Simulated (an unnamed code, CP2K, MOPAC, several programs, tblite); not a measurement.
Energy against volume for SrO (h-MgO type), at fixed shape and fractional coordinates, computed by several methods (PBE and r2SCAN, where shown, with plane waves in the unnamed code); the cell shown is that of r2SCAN. With free coordinates or axes held, a curve is too stiff, and on another method's shape its minimum isn't the method's own volume. It is hexagonal, P6_3/mmc (No. 194); a = 4.270 Å, c = 5.144 Å in the conventional setting, 20.31 Å³ an atom. Sr is surrounded by 5 O at 2.47–2.57 Å; O is surrounded by 5 Sr at 2.47–2.57 Å. The cell comes from a prototype generator: it can be a known phase or a hypothetical one. Spin polarisation is off. Energies count from each curve's lowest point; fits are third-order Birch-Murnaghan.

```xyz
4
Lattice="4.2700 0.0000 0.0000 -2.1350 3.6980 0.0000 0.0000 0.0000 5.1445" Properties=species:S:1:pos:R:3 pbc="T T T"
Sr    0.0000    2.4653    1.2861
Sr    2.1350    1.2327    3.8583
O     2.1350    1.2327    1.2861
O     0.0000    2.4653    3.8583
```

Task: PBE, on the shape of its own relaxed cell, gives
```
V (Å³/atom)  E (meV/atom)
     19.421         17.88
     20.041          4.17
     20.661          0.00
     21.280          3.75
     21.900         14.39
```
What equilibrium volume and bulk modulus follow?

Result: V₀ = 20.66 Å³ an atom and B₀ = 69 GPa.

PBE/DZVP (CP2K), on the shape of the cell shown:

| V (Å³/atom) | E (meV/atom) |
| --- | --- |
| 17.871 | 120.55 |
| 19.090 | 35.60 |
| 20.308 | 0.00 |
| 21.527 | 0.44 |
| 22.745 | 27.33 |

V₀ = 20.88 Å³ an atom and B₀ = 70 GPa.

PM7 (MOPAC), on the shape of the cell shown, as a cluster of 72 atoms at the zone centre:
```csv
V (Å³/atom),E (meV/atom)
17.871,0.00
19.090,178.71
20.308,384.36
21.527,540.64
22.745,653.57
```
The lowest point is an end point, so the minimum isn't bracketed.

PBE/SZV (CP2K), on the shape of the cell shown:
```
V (Å³/atom)  E (meV/atom)
     17.871        689.68
     19.090        422.44
     20.308        230.15
     21.527         93.91
     22.745          0.00
```
This method gives a far smaller gap than DFT in a full basis, or none.
The lowest point is an end point, so the minimum isn't bracketed.

GFN2-xTB (tblite), on the shape of the cell shown, as a cluster of 72 atoms at the zone centre:
```tsv
V (Å³/atom)	E (meV/atom)
17.871	0.00
19.090	62.61
20.308	130.41
21.527	199.97
22.745	268.83
```
This method gives a far smaller gap than DFT in a full basis, or none.
The lowest point is an end point, so the minimum isn't bracketed.

Wall-clock times, where recorded: PBE single point in the unnamed code (5 runs, 4 atoms), 1.2 to 1.3 s each on 2 threads. They ran on Arm Neoverse V1. Each time covers all that its run computed. The hosts were shared with other jobs. The unnamed code was a development build.
